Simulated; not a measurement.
Stability checks on a candidate for CaHg3Te3

It was reached by relaxing an invented guess, and it needn't be the stable form of this composition.

All numbers below come from DFT PBE, scalar-relativistic, plane waves, PAW. The final run on the 7-atom cell used 420 eV, a Γ-centred 6×6×6 mesh, 0.10 eV smearing and no spin polarisation.

```
Ca Hg Te
1.0
     6.27423    0.00000    0.00000
     0.00000    6.27423    0.00000
     0.00000    0.00000    6.27423
Ca Hg Te
1 3 3
Direct
  0.50000 0.50000 0.50000
  0.00000 0.50000 0.00000
  0.00000 0.00000 0.50000
  0.50000 0.00000 0.00000
  0.50000 0.00000 0.50000
  0.50000 0.50000 0.00000
  0.00000 0.50000 0.50000
```

Formation energies are uncorrected and refer to the elements' standard structures at the same level. The references include crystalline Hg.

Question: These tests were run: energy against the elements; elastic tensor. What do they show?

Answer:

| test | result |
| --- | --- |
| energy against the elements | −0.39 eV/atom |
| elastic tensor | least eigenvalue 6 GPa |

It fails none of these tests outright. Other phases of the system weren't compared here, so this isn't yet thermodynamic stability. Phonons away from Γ weren't computed. Undecided within the accuracy: elastic tensor.

Spin–orbit coupling, which can matter for Hg and Te, is left out. The reference form of Te is held partly by dispersion forces, which this level lacks. The run for the elastic tensor used a 6×6×6 k mesh and Fermi–Dirac smearing of 0.15 eV.

Wall times with 7 atoms in the input, where recorded: PBE single point, 6.1 s; PBE cell relaxation (2 runs), 33 to 59 s each; PBE elastic-constant run, 3 min. They ran on one thread of Intel Xeon Platinum 8488C (Sapphire Rapids). Launch command: `dft run input.yaml --threads 1 --pin off --max-ram 2048MiB --backend cpu --events-out ev --progress --plain --runs-dir out`. This isn't a like-for-like benchmark. The hosts were shared, so the times are rough. The program was a development build.
